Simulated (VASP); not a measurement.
# CdS: excitons by G0W0 and the Bethe-Salpeter equation

CdS, F-43m (no. 216), 2 atoms in the cell.

| Spin-orbit coupling | First bright excitation (eV) | Direct quasiparticle gap on the mesh (eV) | Direct Kohn-Sham gap on the mesh (eV) | Time (s) |
|---|---|---|---|---|
| no | 1.58 | 1.84 | 1.12 | 32 |
| yes | 1.56 | 1.83 | 1.10 | 158 |

Limits: The 4×4×4 mesh is coarse for a spectrum: peaks stand apart that a denser mesh merges, and ε at zero frequency comes out too high; row 1: spin-orbit coupling is left out, which can matter with atoms this heavy; bands, mesh and cutoff of the G0W0 step are small, so absolute energies aren't converged; row 1: the pairs hold 4 valence and 4 conduction bands, and what lies beyond is missing from ε; the run without spin-orbit coupling holds singlets alone, the other one triplet-like states too; the excitation given is the first strong one; on so coarse a mesh the pull between electron and hole comes out too strong, so excitations lie too far below the gap.

## Input of the first row

INCAR.step1:
```
PREC = Accurate
ENCUT = 260
ISMEAR = 0
SIGMA = 0.02
EDIFF = 1E-8
LASPH = True
KPAR = 4
LWAVE = True
LCHARG = False
```

INCAR.step2:
```
PREC = Accurate
ENCUT = 260
ISMEAR = 0
SIGMA = 0.02
EDIFF = 1E-7
LASPH = True
KPAR = 4
LWAVE = True
LCHARG = False
ALGO = Exact
NELM = 1
LOPTICS = True
ISTART = 1
NBANDS = 41
NEDOS = 2000
```

INCAR.step3:
```
PREC = Accurate
ENCUT = 260
ISMEAR = 0
SIGMA = 0.02
LASPH = True
KPAR = 4
LWAVE = True
LCHARG = False
ALGO = EVGW0
NELMGW = 1
ISTART = 1
NBANDS = 41
ENCUTGW = 100
NOMEGA = 96
OMEGAMAX = 20
NBANDSGW = 25
PRECFOCK = Fast
```

INCAR.step4:
```
PREC = Accurate
ENCUT = 260
ISMEAR = 0
SIGMA = 0.02
LASPH = True
KPAR = 4
LWAVE = False
LCHARG = False
ALGO = BSE
NBANDS = 41
NBANDSO = 4
NBANDSV = 4
IBSE = 2
NBSEEIG = 4
ENCUTGW = 100
PRECFOCK = Fast
ANTIRES = 0
OMEGAMAX = 25
CSHIFT = 0.15
NOMEGA = 1000
ISTART = 1
```

KPOINTS:
```
k-points
0
Gamma
  4 4 4
```

POSCAR:
```
CdS
1.0
    0.0000000000      2.9165000000      2.9165000000
    2.9165000000      0.0000000000      2.9165000000
    2.9165000000      2.9165000000      0.0000000000
Cd S
1 1
Direct
    0.0000000000      0.0000000000      0.0000000000
    0.7500000000      0.7500000000      0.7500000000
```

Commands (each step's output is kept before the next begins):
```
cat potpaw_PBE.64/Cd_GW/POTCAR potpaw_PBE.64/S_GW/POTCAR > POTCAR
cp INCAR.step1 INCAR
mpirun -np 4 vasp_std > vasp.out
cp INCAR.step2 INCAR
mpirun -np 4 vasp_std > vasp.out
cp INCAR.step3 INCAR
mpirun -np 4 vasp_std > vasp.out
cp INCAR.step4 INCAR
mpirun -np 4 vasp_std > vasp.out
```

VASP 6.6.1 took 32 s on 4 cores (Intel Xeon Platinum 8488C (Sapphire Rapids)), a shared host.
